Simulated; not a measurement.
**Two runs on ReSe2**

The cell was built from the fluorite type and relaxed in the same program; it needn't be a known or the stable phase. The listed cell was then made from it by scaling, straining or moving an atom.

First run: DFT, PBE, PAW with the program's default frozen-core files, scalar-relativistic.

Command: `dft run input.yaml --threads 1 --pin off --max-ram 4096MiB --backend cpu --events-out ev --progress --plain --runs-dir out` The run took 13 s on 1 thread of Intel(R) Xeon(R) Processor @ 2.50GHz (Skylake/Cascade Lake) (shared host), peak memory 0.45 GiB.

```yaml
crystal:
  lattice:
    - [0.0, 3.0121429358, 3.0121429358]
    - [3.0121429358, 0.0, 3.0121429358]
    - [3.0121429358, 3.0121429358, 0.0]
  atoms:
    - { symbol: Re, position: [0.0, 0.0, 0.0] }
    - { symbol: Se, position: [0.25, 0.25, 0.25] }
    - { symbol: Se, position: [0.75, 0.75, 0.75] }
kpoints:
  mp_grid: { grid: [10, 10, 10] }
scf:
  occupations: { method: fermi_dirac, width: 0.03 }
hamiltonian:
  xc: pbe
  pseudopotentials: { kind: paw }
output:
  forces: true
  stress: true
  eigenvalues: true
  efg: { contact_densities: true }
```

Result: converged; pressure 4.72 GPa; 6 SCF iterations.

Spin polarisation is left out, and whether a magnetic state lies lower isn't shown here.

Spin–orbit coupling is left out, though it moves levels of the heavy atoms by tenths of an eV or more.

The input is then changed:

```diff
@@ -5,11 +5,13 @@
     - [3.0121429358, 3.0121429358, 0.0]
   atoms:
-    - { symbol: Re, position: [0.0, 0.0, 0.0] }
-    - { symbol: Se, position: [0.25, 0.25, 0.25] }
-    - { symbol: Se, position: [0.75, 0.75, 0.75] }
+    - { symbol: Re, position: [0.0, 0.0, 0.0], spin: 3.0 }
+    - { symbol: Se, position: [0.25, 0.25, 0.25], spin: 1.0 }
+    - { symbol: Se, position: [0.75, 0.75, 0.75], spin: 2.0 }
 kpoints:
   mp_grid: { grid: [10, 10, 10] }
 scf:
   occupations: { method: fermi_dirac, width: 0.03 }
+  lower_state_search: "off"
+  convergence: { dr2_threshold: 1.0e-05 }
 hamiltonian:
   xc: pbe
@@ -20,3 +22,5 @@
   eigenvalues: true
   efg: { contact_densities: true }
+magnetization:
+  spin_polarized: true
```

Question: Predict the outcome of the changed run.

Answer: It converged; pressure 4.72 GPa; moment 0.00 μB; 17 SCF iterations.
